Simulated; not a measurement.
Computed with an electronic-structure code, DFT PBE, scalar-relativistic, plane waves, PAW. All cells share a 420 eV cutoff and Γ-centred k meshes spaced about 0.3 Å⁻¹ or finer (0.25 for metals, 2π included). No spin polarisation.

These are static total energies at zero pressure.

Two forms of Si5C3 were relaxed alike.

1. Space group P-4m2 (No. 115), tetragonal, a = 3.212 Å, c = 9.579 Å. Around Si on a site of symmetry 2mm lie 4 C at 1.93 Å; Si on a second site of symmetry 2mm has 2 C at 1.91 Å and 2 Si at 2.28 Å; around Si on a site of symmetry -4m2 lie 4 Si at 2.28 Å; C on a site of symmetry 2mm is surrounded by 4 Si at 1.91–1.93 Å; C on a site of symmetry -4m2 is surrounded by 4 Si at 1.93 Å.

2. Space group P3m1 (No. 156), trigonal, a = 3.176 Å, c = 11.212 Å. Around Si on its first site lie 1 C at 1.90 Å and 3 Si at 2.25 Å; Si on its second site is surrounded by 4 C at 1.90–1.93 Å; around Si on its third site lie 4 C at 1.92–1.93 Å; Si on its fourth site is surrounded by 3 C at 1.93 Å and 1 Si at 2.37 Å; C on its first site is surrounded by 4 Si at 1.90–1.93 Å; 3 more sites not described.

Question: Which would you expect to be lower, and how large is the difference?

Answer: Cell 1 is lower, by 24 meV/atom. Cell 1 has Si and C ordered on diamond sites, space group P-4m2 (No. 115), 12.4 Å³/atom and no gap on its mesh; cell 2 has space group P3m1 (No. 156), 12.2 Å³/atom and no gap. Counting C atoms around Si (those within 1.25 times the shortest such distance or 1.15 times the sum of covalent radii; the shortest distance is added where it is long for a bond; a slash parts the counts of unlike sites), cell 1 has Si 2/4/8 from 3.5 Å and cell 2 has Si 1/3/4/6 from 3.5 Å. Cell 1 and cell 2 both hold Si–Si nets. Even the lower one lies +0.09 eV/atom against the reference forms of the elements (uncorrected), so neither is stable at this level. Both come from trial cells of a structure search.

For metals, differences of a few meV/atom aren't resolved. Trial moments fell under 0.15 μB along the way in P-4m2 and P3m1; another start might hold them. With atoms moved at random, cell 1 ended within 5 meV/atom of its own energy, in a cell of lower symmetry. Other cells relaxed within their symmetry can be saddle points.

The P-4m2 form is favoured by 24 meV/atom, but not because it has more Si–C bonds: the neighbour counts give both cells the same number per formula unit. The preference therefore probably reflects how each arrangement accommodates the size mismatch between silicon and carbon. In both, the carbide-like layers hold the in-plane lattice far below what elemental silicon would adopt. The Si–Si bonds at 2.25–2.28 Å are somewhat compressed, and their angles are forced well away from tetrahedral.

This strain also suggests why the energy lies above that of the elements even though Si–C bonding is strong and partly ionic, and ordinary SiC is a stable compound. Separation into SiC and silicon would release still more energy than separation into the elements.

The missing gap contrasts with semiconducting Si and SiC. Distorted Si–Si states probably narrow it, but PBE's tendency to underestimate gaps may complete the closure, so metallic behaviour isn't established.

Wall time of the runs, where recorded: PBE single point (4 runs, 8 atoms), 18 to 21 s each on one thread; PBE cell relaxation (2 runs, 8 atoms), 1.9 to 4.2 min each on one thread; PBE phonon run, 6.4 min on 3 threads. They ran on Arm Neoverse V1. Launch command of the longest: `dft run input.yaml --threads 3 --pin off --max-ram 7680MiB --backend cpu --events-out ev --progress --plain --runs-dir out`. This isn't a like-for-like benchmark. The hosts were shared, so the times are rough. The program was a development build.
